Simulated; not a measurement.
**BaInGaH, a cell with some sites substituted**

```yaml
crystal:
  lattice:
    - [4.56811, 0.02899, -0.05410]
    - [-2.25895, 3.82319, 0.03195]
    - [-0.06393, 0.00669, 5.44441]
  atoms:
    - { symbol: Ga, position: [0.64418, 0.30832, 0.54546] }
    - { symbol: H, position: [0.69897, 0.39371, 0.93236] }
    - { symbol: In, position: [0.28255, 0.67819, 0.46155] }
    - { symbol: Ba, position: [0.02724, 0.02149, 0.99896] }
```

Method: PBE, no spin polarisation; PAW, plane waves to 420 eV, 5×5×4 (shifted by 0, 0.5, 0.5 steps) mesh, fermi-dirac occupations (width 0.1 eV), atoms fixed.

Task: What happens at the Fermi level?

Result: It is a metal, with about 3.7 states/eV a cell as the mean within 0.25 eV of the Fermi level, mostly In p (56 %) and Ga p (19 %).

Task: Which element gives electrons and which takes them?

Result: Bader charges in e: Ba +1.19, In -0.44, Ga -0.16, H -0.58. In the mean Ba gives up most and H takes most.

Task: Is it stable against the elements?

Result: -0.20 eV an atom against the elements' usual phases (free molecules for gases, crystals otherwise, with no correction for O₂ or N₂), so it is bound against them; other compounds may still compete. Relaxing would lower it.

Task: Is the cell too large or too small?

Result: The pressure is 3.6 GPa (compression positive), so with the atoms held at these fractions the cell would first expand; the forces are large, so a full relaxation may end otherwise. The principal stresses -0.2, 1.9, 9.1 GPa differ, so its shape would change too.

Origin: a cell with some sites substituted, so it need not be a known compound. Caveats: many states at the Fermi level without spin polarisation, so a magnetic state may lie lower; the k mesh is coarse if the cell is a metal.

Time and hardware: the run behind this (4 atoms in its input) took 45 s on 2 threads of Arm Neoverse N1. Command: `dft run input.yaml --threads 2 --pin off --max-ram 2560MiB --backend cpu --events-out ev --progress --plain --runs-dir out`. The host was shared, and the program was a development build.
